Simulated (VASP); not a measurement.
# SnCl₂: screened Coulomb integrals of an active space by constrained RPA, by functional

SnCl₂, molecule in box, 3 atoms in the cell.

| Functional | Screened Coulomb integral, mean over all pairs of target states (eV) | Bare Coulomb integral, mean over all pairs (eV) | Screened exchange between different states, mean (eV) | Bare exchange between different states, mean (eV) |
|---|---|---|---|---|
| PBE | 6.20 | 7.38 | 0.32 | 0.58 |
| LDA | 6.21 | 7.39 | 0.31 | 0.56 |
| r2SCAN | 6.36 | 7.48 | 0.35 | 0.62 |
| PBE0 | 6.40 | 7.42 | 0.40 | 0.65 |

## Input of the first row

INCAR.step1:
```
  ENCUT = 350
  PREC = Accurate
  ISMEAR = -1
  SIGMA = 0.02
  LASPH = T
  EDIFF = 1E-7
  GGA = PE
  ALGO = Normal
  NELM = 150
  LWAVE = T
  LCHARG = F
```

INCAR.step2, as INCAR.step1 but for:
```
- NELM = 150
+ NELM = 40
+ NELMIN = 12
+ NBANDS = 416
+ LOPTICS = T
```

INCAR.step3:
```
  ENCUT = 350
  PREC = Accurate
  ISMEAR = -1
  SIGMA = 0.02
  LASPH = T
  GGA = PE
  ALGO = CRPA
  NBANDS = 416
  ENCUTGW = 80
  PRECFOCK = Fast
  LOCALIZED_BASIS = BLOCH
  LWAVE = F
  LCHARG = F
  NCRPA_BANDS = 14 15
  NTARGET_STATES = 14 15
```

KPOINTS:
```
k-points
0
Gamma
  1 1 1
```

POSCAR:
```
SnCl2
1.0
   10.9500000000      0.0000000000      0.0000000000
    0.0000000000     12.0300000000      0.0000000000
    0.0000000000      0.0000000000     10.1500000000
Cl Sn
2 1
Direct
    0.5890913300      0.6257356600      0.5565812800
    0.4500593600      0.3742643400      0.4434187200
    0.4109086700      0.5673981800      0.4449950700
```

Commands (each step's output is kept before the next begins):
```
cat potpaw_PBE.64/Cl_GW/POTCAR potpaw_PBE.64/Sn_d_GW/POTCAR > POTCAR
cp INCAR.step1 INCAR
mpirun -np 8 vasp_std > vasp.out
cp INCAR.step2 INCAR
mpirun -np 8 vasp_std > vasp.out
cp INCAR.step3 INCAR
mpirun -np 8 vasp_std > vasp.out
```

Changes of the last row against the first:
```
(all steps)
+ LHFCALC = True
+ AEXX = 0.25
```

VASP 6.6.1 took 96 s on 8 cores (Intel Xeon 6975P-C (Granite Rapids)), a shared host.
